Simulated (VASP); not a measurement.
Input of a VASP 6.6.1 run:

File INCAR:

```
PREC = Accurate
ENCUT = 600
EDIFF = 1E-6
ISMEAR = -1
SIGMA = 0.05
LREAL = False
LASPH = True
NELM = 80
ALGO = Normal
ISIF = 3
LWAVE = False
LCHARG = False
GGA = BO
LUSE_VDW = True
AGGAC = 0.0
PARAM1 = 0.1833333333
PARAM2 = 0.22
IBRION = 2
NSW = 40
EDIFFG = -0.005
```

KPOINTS

```
Automatic mesh
0
Gamma
  8 8 8
```

POSCAR

```
AlCl
1.0
    0.0000000000      2.8486347600      2.8486347600
    2.8486347600      0.0000000000      2.8486347600
    2.8486347600      2.8486347600      0.0000000000
Al Cl
1 1
Direct
    0.5000000000      0.5000000000      0.5000000000
    0.0000000000      0.0000000000      0.0000000000
```

Potentials or basis: VASP PAW PBE potentials, release 64 (Al, Cl).

Command:

```console
$ cat potpaw_PBE.64/Al/POTCAR potpaw_PBE.64/Cl/POTCAR > POTCAR
$ mpirun -np 1 vasp_std > vasp.out
```

**Question.** Predict the relaxed cell.

**Answer.** a = 4.310 Å, b = 4.310 Å, c = 4.310 Å, α = 60.00°, β = 60.00°, γ = 60.00°.

**Question.** Predict the space group after relaxing (to 0.05 Å).

**Answer.** Fm-3m (No. 225).

**Question.** What does it give for the band gap on the k mesh?

**Answer.** 0.74 eV, direct.

Step by step:
| step | energy change (eV) | largest force (eV/Å) | pressure (GPa) | volume (Å³) |
| --- | --- | --- | --- | --- |
| 1 | 0.0000 | 0.0000 | 6.21 | 46.23 |
| 2 | -0.1519 | 0.0000 | 1.94 | 52.49 |
| 3 | -0.1687 | 0.0000 | -0.84 | 59.09 |
| 4 | -0.1754 | 0.0000 | -0.09 | 56.87 |
| 5 | -0.1755 | 0.0000 | 0.00 | 56.62 |

Caveat: the volume moved by over 15 % at a fixed basis, so the end points are rough; the PAW data sets were made with another functional, which shifts forces and pressure a little. A k mesh can miss the band edges.

Cost: the optB88-vdW cell relaxation behind this (2 atoms in its input) took 1.7 min of wall time on one MPI rank of Intel Xeon 6975P-C (Granite Rapids). The host was shared, so the time is rough.
